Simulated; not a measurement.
**Equation of state of nickel, diamond**

Level of theory: DFT, r2SCAN, plane waves (500 eV) with PAW, scalar-relativistic. The PAW files were generated under PBE, with cores re-solved for the functional.

The cell is scaled uniformly from the relaxed one, with fractional coordinates and shape fixed. Energies are extrapolated to zero smearing, pressures are those at the given smearing. Magnetic state: ferromagnetic.

```
V (Å³/atom)  E − E₀ (meV/atom)  P (GPa)  sphere moment (μB)
     13.967               90.8    17.62                0.90
     14.602               36.5    10.28                0.91
     15.237                8.0     4.49                0.92
     15.872                0.0    -0.03                0.93
     16.507                7.7    -3.53                0.95
     17.142               27.6    -6.26                0.97
     17.777               56.9    -8.37                0.99
```

Fit a third-order Birch-Murnaghan equation.

V₀ = 15.85 Å³/atom, B₀ = 99 GPa, B₀′ = 5.3.

Time and hardware: 7 timed runs behind this (r2SCAN equation of state; inputs of 2 atoms) took 27 to 65 s of wall time each (median 44 s), on one thread of Intel Xeon Platinum 8259CL (Skylake/Cascade Lake). The hosts were shared, and the program was a development build.
